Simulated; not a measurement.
**What a trial cell of Cd3SnS4 relaxes into**

The calculation used DFT PBE, scalar-relativistic, plane waves, PAW. Cutoff 420 eV, Gaussian smearing, Γ-centred meshes. Cell and atoms relax first on a coarse mesh, the cell is then made exact in the group found at 0.06 to 0.08 Å, and last on a converged mesh; the steps can't lower the symmetry of their start. No spin polarisation.

A trial structure of Cd3SnS4 was built thus: species swapped into a database cell of Cu3SbSe4 (I-42m, No. 121), with Cd on the Cu sites, Sn on the Sb sites and S on the Se sites. The dimensions are guesses.

```xyz
8
Lattice="-2.8986 2.8986 5.7607 2.8986 -2.8986 5.7607 2.8986 2.8986 -5.7607" Properties=species:S:1:pos:R:3 pbc="T T T"
Cd    2.8986    0.0000    2.8803
Cd    0.0000    0.0000    5.7607
Cd    0.0000    2.8986    2.8803
Sn    0.0000    0.0000    0.0000
S     1.5405    1.5405   -1.5399
S     1.3581    1.3581    4.2208
S     1.3581   -1.3581    7.3006
S    -1.3581    1.3581    7.3006
```

The zero of energy is the elements' standard structures at the same level; no fitted shifts are applied. The references include grey tin.

Question: Which structure results?

Answer: The symmetry stays I-42m (No. 121). The volume per atom grows by 15.8 %, from 24.2 to 28.0 Å³. The shortest distance goes from 2.45 Å (Cd–S) to 2.57 Å (Cd–S). Conventional cell: a = 6.088 Å, c = 12.098 Å. Around Cd on a site of symmetry -4 lie 4 S at 2.58 Å; Cd on a site of symmetry -42m has 4 S at 2.57 Å; Sn is surrounded by 4 S at 2.79 Å; S has 3 Cd at 2.57–2.58 Å and 1 Sn at 2.79 Å.

```cif
data_structure
_symmetry_space_group_name_H-M 'I-42m'
_symmetry_Int_Tables_number 121
_cell_length_a 6.0875
_cell_length_b 6.0875
_cell_length_c 12.0983
_cell_angle_alpha 90.000
_cell_angle_beta 90.000
_cell_angle_gamma 90.000
_cell_volume 448.34
loop_
_atom_site_label
_atom_site_type_symbol
_atom_site_symmetry_multiplicity
_atom_site_Wyckoff_symbol
_atom_site_fract_x
_atom_site_fract_y
_atom_site_fract_z
_atom_site_occupancy
Cd1 Cd 4 d 0.50000 0.00000 0.25000 1
Cd2 Cd 2 b 0.50000 0.50000 0.00000 1
Sn1 Sn 2 a 0.00000 0.00000 0.00000 1
S1 S 8 i 0.76615 0.76615 0.36775 1
```

Question: How does it come out in energy, and is it a metal?

Answer: The formation energy is −0.520 eV/atom. The gap on the 6×6×6 mesh of the 8-atom cell is 1.33 eV.

A negative formation energy is needed for stability but isn't enough: competing phases decide.

The last run used Gaussian smearing of 0.02 eV. Kohn–Sham gaps at this level usually fall short of measured ones. The reference form of S is held partly by dispersion forces, which this level lacks. A later test with randomly moved atoms came back to the same energy, though modes that don't fit the test's cell weren't probed.

Of two of the runs behind this (PBE cell relaxation; inputs of 8 atoms), the shorter needed 66 s of wall time and the longer 4.5 min, on one thread of Intel Xeon at 2.5 GHz (Skylake/Cascade Lake). Launch command: `dft run input.yaml --threads 1 --pin off --max-ram 2560MiB --backend cpu --events-out ev --progress --plain --runs-dir out`. The hosts were shared, so the times are rough. The program was a development build.
